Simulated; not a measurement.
What does this script print? It uses an electronic-structure code through its Python package.

`prototypes_irpt3.py`
```python
# -*- coding: utf-8 -*-
import warnings

import dft as az
import numpy as np
import spglib


def cu3au(a_site, b_site, a):
    return (
        az.Lattice.cubic(a)
        .space_group(221)
        .atom(a_site, (0, 0, 0))
        .atom(b_site, (0, 0.5, 0.5))
    )


def fe3al(A, B, a):
    return (
        az.Lattice.fcc(a)
        .space_group(225)
        .atom(A, (0, 0, 0))
        .atom(B, (0.5, 0.5, 0.5))
        .atom(B, (0.25, 0.25, 0.25))
        .primitive()
    )


def reo3(A, B, a):
    return (
        az.Lattice.cubic(a)
        .space_group(221)
        .atom(A, (0, 0, 0))
        .atom(B, (0.5, 0, 0))
    )


def compute(name, crystal):
    calc = crystal.calculation()
    calc = calc.functional("LDA")
    calc = calc.basis(460)
    calc = calc.kpoints(spacing=0.27).occupations("gaussian", width=0.1)
    calc = calc.stress()
    calc = calc.band_table()
    calc = calc.relax(force_tolerance=0.03, max_steps=40, cell=True)
    return calc.run(threads=1)

def relaxed_twice(name, crystal):
    # the second pass draws mesh and plane waves anew for the relaxed cell
    first = compute(name, crystal)
    again = az.Crystal(lattice=az.Lattice.of(first.lattice.cell_ang))
    for site in first.report["lattice"]["sites"]:
        again = again.atom(site["symbol"], site["position_frac"])
    return compute(name, again)


def pressure_gpa(outcome):
    return float(np.trace(outcome.report["stress_gpa"]) / 3)


def space_group(outcome):
    sites = outcome.report["lattice"]["sites"]
    kinds = sorted({site["symbol"] for site in sites})
    cell = (outcome.lattice.cell_ang, [site["position_frac"] for site in sites], [kinds.index(site["symbol"]) for site in sites])
    return spglib.get_spacegroup(cell, symprec=0.01)


def main():
    warnings.simplefilter("ignore", az.DeckWarning)

    phases = {}
    phases["Cu3Au"] = cu3au("Ir", "Pt", 3.95)
    phases["Fe3Al"] = fe3al("Ir", "Pt", 6.27)
    phases["ReO3"] = reo3("Ir", "Pt", 4.31)

    done = {}
    for name, crystal in phases.items():
        try:
            done[name] = relaxed_twice(name, crystal)
        except az.NonConvergedError as error:
            print(name, "did not converge:", str(error)[:120])

    energy = {name: o.report["energy_sigma0_ev"] / len(o.lattice.sites) for name, o in done.items()}
    lowest = min(energy.values())
    rows = [(name, len(o.lattice.sites), 1000 * (energy[name] - lowest), pressure_gpa(o), space_group(o)) for name, o in done.items()]
    rows.sort(key=lambda row: row[2])
    print("     phase       atoms  dE (meV/atom)     P (GPa)  space group")
    for row in rows:
        print(f"{str(row[0]):>10}  {row[1]:10d}  {row[2]:13.1f}  {row[3]:10.2f}  {str(row[4]):>11}")


if __name__ == "__main__":
    main()
```

Output of `python prototypes_irpt3.py`:
```text
     phase       atoms  dE (meV/atom)     P (GPa)  space group
     Cu3Au           4            0.0        0.01  Pm-3m (221)
     Fe3Al           4          225.8       -0.01  Fm-3m (225)
      ReO3           4         2039.5       -0.00  Pm-3m (221)
```

What to keep in mind:
- The run is spin-unpolarised.
- Pressure is positive in compression.
- Spin-orbit coupling, which matters for elements this heavy, is left out.
- The cells are built on prototypes, so most aren't the phase found in nature. Rows bear the name of their start, and a relaxation keeps or raises the symmetry. Differences under about 40 meV an atom lie within the error of mesh and functional.
- It ran for 2.1 min on 1 thread of Intel(R) Xeon(R) Platinum 8259CL CPU @ 2.50GHz (Skylake/Cascade Lake) (shared host), peak memory 0.51 GiB.
